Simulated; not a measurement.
# Sc started on a Sr site next to Sc started on a Sr site in cubic perovskite SrHfO3, 40 atoms, charge 0

All numbers come from an electronic-structure code (PAW, plane waves, no spin–orbit coupling) at the single k point (¼, ¼, ¼) without its symmetry partners. The atoms were relaxed with PBEsol in a fixed cell; other functionals are single points on those atoms unless said otherwise. The valence top and gap of the host come from its small cell on a dense mesh, with the band extrema sought between the mesh points, lined up by the mean potential, PBEsol gap 3.72 eV, r²SCAN gap 4.39 eV.

Cell: a = 8.211 Å, b = 8.211 Å, c = 8.211 Å, α = 90.00°, β = 90.00°, γ = 90.00°.

Nearest atoms after relaxation, from the placed atom (for vacancies from the middle of the vacant sites): O at 2.23 Å, O at 2.26 Å, O at 2.27 Å, O at 2.32 Å, O at 2.40 Å, O at 2.43 Å, Sc at 2.65 Å, Hf at 3.05 Å.

Chemical potentials μ are those of reference phases of the elements at zero temperature by the same functional (the usual solids, diamond for C, grey Sn, and the molecules H2, N2, O2, F2, Cl2, Br2 and S8).

```tsv
functional	E(defect) − E(host) − Σ nμ + q·E_VBM (eV)	monopole (eV)	alignment (eV)	formation energy at E_F = VBM (eV)	moment (μB)	wall time, shared host
PBEsol	2.77	0.00	0.00	2.77	0 (no spin)	3.6 min on 7 threads of Neoverse-V2 (relaxation)
```

Task: Estimate the formation energy and moment that r²SCAN gives on these atoms.

Result: 3.25 eV at E_F = VBM, moment 0 (no spin).

r²SCAN one-electron levels near the gap (the ten most localised at most), from the host's valence top:

| level (eV) | spin | filling | atoms sharing it | element of the atom with most weight |
| --- | --- | --- | --- | --- |
| 3.92 | both | 2.00 | 4.0 | Sc |
| 4.45 | both | 0.00 | 11.6 | Sc |
| 4.60 | both | 0.00 | 13.8 | spread |

The charge may sit partly in a band of the host, at the cell's one k point and not at the band edge; then the formation energy is too high and the charge correction doesn't apply as it stands.

The runs had no spin polarisation though PBEsol leaves holes or close levels at the Fermi level; a state of higher spin may be lower.

All elements are taken at their own reference at once; growth conditions shift these energies, within the limits that competing phases set.

The ideal cubic host may itself distort, and that gain is in these energies.

One k point and a cell of this size can leave errors of several tenths of an eV in such numbers.
